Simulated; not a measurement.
All numbers below come from an electronic-structure code, DFT PBE, scalar-relativistic, plane waves, PAW. Settings: cutoff 420 eV, Γ-centred meshes spaced at most about 0.3 Å⁻¹, and about 0.25 Å⁻¹ or finer for metals (2π included), Gaussian smearing. No spin polarisation.

These are static total energies at zero pressure.

Question: Which of these relaxed structures of SrLu4Ir3 is the lowest in energy?
A.

```cif
data_structure
_symmetry_space_group_name_H-M 'P4mm'
_symmetry_Int_Tables_number 99
_cell_length_a 4.6580
_cell_length_b 4.6580
_cell_length_c 9.6514
_cell_angle_alpha 90.000
_cell_angle_beta 90.000
_cell_angle_gamma 90.000
_cell_volume 209.41
loop_
_atom_site_label
_atom_site_type_symbol
_atom_site_symmetry_multiplicity
_atom_site_Wyckoff_symbol
_atom_site_fract_x
_atom_site_fract_y
_atom_site_fract_z
_atom_site_occupancy
Sr1 Sr 1 a 0.00000 0.00000 0.24700 1
Lu1 Lu 2 c 0.50000 0.00000 0.90029 1
Lu2 Lu 2 c 0.50000 0.00000 0.54858 1
Ir1 Ir 1 a 0.00000 0.00000 0.73243 1
Ir2 Ir 1 b 0.50000 0.50000 0.38600 1
Ir3 Ir 1 b 0.50000 0.50000 0.73683 1
```

B.

```cif
data_structure
_symmetry_space_group_name_H-M 'P4/mmm'
_symmetry_Int_Tables_number 123
_cell_length_a 3.3898
_cell_length_b 3.3898
_cell_length_c 16.5365
_cell_angle_alpha 90.000
_cell_angle_beta 90.000
_cell_angle_gamma 90.000
_cell_volume 190.01
loop_
_atom_site_label
_atom_site_type_symbol
_atom_site_symmetry_multiplicity
_atom_site_Wyckoff_symbol
_atom_site_fract_x
_atom_site_fract_y
_atom_site_fract_z
_atom_site_occupancy
Sr1 Sr 1 c 0.50000 0.50000 0.00000 1
Lu1 Lu 2 g 0.00000 0.00000 0.80110 1
Lu2 Lu 2 g 0.00000 0.00000 0.39834 1
Ir1 Ir 2 h 0.50000 0.50000 0.29268 1
Ir2 Ir 1 d 0.50000 0.50000 0.50000 1
```

C.

```cif
data_structure
_symmetry_space_group_name_H-M 'P4/mmm'
_symmetry_Int_Tables_number 123
_cell_length_a 4.6152
_cell_length_b 4.6152
_cell_length_c 9.3171
_cell_angle_alpha 90.000
_cell_angle_beta 90.000
_cell_angle_gamma 90.000
_cell_volume 198.45
loop_
_atom_site_label
_atom_site_type_symbol
_atom_site_symmetry_multiplicity
_atom_site_Wyckoff_symbol
_atom_site_fract_x
_atom_site_fract_y
_atom_site_fract_z
_atom_site_occupancy
Sr1 Sr 1 d 0.50000 0.50000 0.50000 1
Lu1 Lu 4 i 0.00000 0.50000 0.18346 1
Ir1 Ir 1 c 0.50000 0.50000 0.00000 1
Ir2 Ir 2 g 0.00000 0.00000 0.35923 1
```

Answer: C. The next of these, B, lies 36 meV/atom higher. Forms: C P4/mmm; B P4/mmm; A P4mm. Counting all near atoms (those within 1.25 times the shortest distance at each site; a plus sign parts nearer from farther groups; a slash parts the counts of unlike sites): C has Sr 16, Lu 4+5, Ir 5/8; B has Sr 4+8, Lu 4+5/8+6, Ir 8+5/8+6; A has Sr 12, Lu 4+5/6+5, Ir 4+1/8+4/8+5. All come from invented guesses.

Spin–orbit coupling, which can matter for Ir, is left out. Cells relaxed within their symmetry can be saddle points. Some types were kept out of the candidates beforehand, so the set may lack a known form.
